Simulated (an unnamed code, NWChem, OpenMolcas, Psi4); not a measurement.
# Errors in the atomisation enthalpy at 298 K

8 molecules with nitrogen; the atomisation enthalpy at 298 K in kJ/mol, computed less measured. Shapes, held fixed at every level: PBE0-D4/def2-TZVP. Flexible molecules stand in one conformer, not always the lowest. Thermal terms are harmonic and unscaled (PBE0-D4/def2-TZVP); the spin-orbit lowering of the free atoms is taken from their spectra. Programs: unnamed code, NWChem 7.3.0, OpenMolcas 26.06, Psi4 1.11. A level may come from different programs for different species; with the same settings they agree closely. Measured values: Active Thermochemical Tables, CRC Handbook of Chemistry and Physics.

Levels: A = HF/def2-SVP; B = PBE-D4/def2-TZVPP; C = B3LYP/6-31G* (Cartesian functions); D = MP2/def2-TZVPP.

```
                 molecule  from tabulated heats      A     B    C    D
            N2 (nitrogen)                   945   -483   +62  -26   +1
         HCN (SMILES C#N)                  1278   -472   +54  -22   -2
      N2O (nitrous oxide)                  1112   -774  +168   -5  +33
       HOCN (cyanic acid)                  1671   -685  +103  -39  +14
N2H3 (hydrazinyl radical)                  1374   -619   +86   -6  -65
     H3NO (hydroxylamine)                  1419   -642   +53  -40  -38
         N2H4 (hydrazine)                  1721   -726   +57  -35  -67
            CH4N2O (urea)                  3029  -1093  +129  -57  -45
```

(1) Sum up the errors.

Answers

(1) 
```
                             level                 kind  mean error  mean absolute error  worst case
                       HF/def2-SVP         Hartree–Fock      -686.8                686.8      CH4N2O
                 PBE-D4/def2-TZVPP                  GGA       +89.0                 89.0         N2O
B3LYP/6-31G* (Cartesian functions)        global hybrid       -28.8                 28.8      CH4N2O
                    MP2/def2-TZVPP  perturbation theory       -21.1                 33.1        N2H4
```

On this set B3LYP/6-31G* (Cartesian functions) has the smallest mean absolute error and HF/def2-SVP the largest. HF/def2-SVP is too low in 8 of 8; PBE-D4/def2-TZVPP is too high in 8 of 8; B3LYP/6-31G* (Cartesian functions) is too low in 8 of 8; MP2/def2-TZVPP is too low in 5 of 8. Heats of the atoms come from ATcT where it has them. The levels differ in basis as well as in method. The tabulated value of CH4N2O is in doubt (older tables, estimates, or at odds with other calculations) and kept here. Over the 7 molecules whose values aren't doubted the mean absolute errors are A 628.7; B 83.3; C 24.7; D 31.4. A functional in a double-zeta set wins here by errors that cancel. Hartree–Fock lacks correlation and underbinds. Correlated wave functions converge slowly with the basis. Open shells run unrestricted. The set is small.

Time and hardware: timed runs on various AMD EPYC, Arm Neoverse and Intel Xeon processors (where recorded). Of these: PBE-D4/def2-TZVPP single point in the unnamed code (8 runs, 2 to 8 atoms), 0.35 to 2 s each on 2 to 4 threads; PBE0-D4/def2-TZVP vibrational analysis in the unnamed code (8 runs, 2 to 8 atoms), 2.1 to 42 s each on 2 to 4 threads. The times give a sense of scale. Some hosts were shared with other jobs. The unnamed code was a development build.
